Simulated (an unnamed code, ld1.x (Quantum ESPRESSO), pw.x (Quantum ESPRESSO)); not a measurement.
**pw.x on bcc Mg: one setting changed**

Potential: PAW, ld1.x (Quantum ESPRESSO) 7.5, PBE; core [Ne], reference 3s2 3p0; waves: 3s (bound): rcut 1.90, rcutus 2.35 bohr; 3s channel at 4.4 Ry: rcut 1.90, rcutus 2.35 bohr; 3p (bound, empty): rcut 3.20, rcutus 3.55 bohr; 3p channel at 1.4 Ry: rcut 3.20, rcutus 3.55 bohr; 3d channel at -0.1 Ry: rcut 2.45, rcutus 2.65 bohr; local part: all-electron potential smoothed inside 3.15 bohr (lloc = -1); core correction: Bessel-smoothed model core, default radius (core density twice the valence density); augmentation: PSQ, inside the norm-conserving radii.

The reference run (k-mesh 13³, cutoffs 40/320 Ry, Fermi–Dirac 0.01 Ry, mixing_beta 0.4, conv_thr 1e-9, no spin) gives 0.20 GPa at 22.870 Å³/atom, where all-electron LAPW gives 0.19 GPa. This run, with its own iteration cap, changes degauss to 0, a wrong or extreme entry chosen on purpose.

```
&control
  calculation='scf', prefix='x', pseudo_dir='./', outdir='./tmp', tstress=.true., disk_io='none'
/
&system
  ibrav=0, nat=1, ntyp=1, ecutwfc=40, ecutrho=320, nbnd=8,
  occupations='smearing', smearing='fd', degauss=0
/
&electrons
  conv_thr=1e-09, mixing_beta=0.4, electron_maxstep=70
/
ATOMIC_SPECIES
Mg 1.0 Mg.UPF
CELL_PARAMETERS angstrom
  -1.78814222 1.78814222 1.78814222
  1.78814222 -1.78814222 1.78814222
  1.78814222 1.78814222 -1.78814222
ATOMIC_POSITIONS crystal
Mg 0.0000 0.0000 0.0000
K_POINTS automatic
13 13 13 0 0 0
```

```bash
pw.x < Mg.scf.in > Mg.scf.out
```

Problem. How does the run end?

Solution. It stops with "set_occupations: smearing requires a value for gaussian broadening (degauss)".

```
Error in routine  set_occupations (1):
      smearing requires a value for gaussian broadening (degauss)
```

Time and hardware: one of the runs behind this needed 1 s on one thread of Arm Neoverse V2. The host was shared with other jobs.
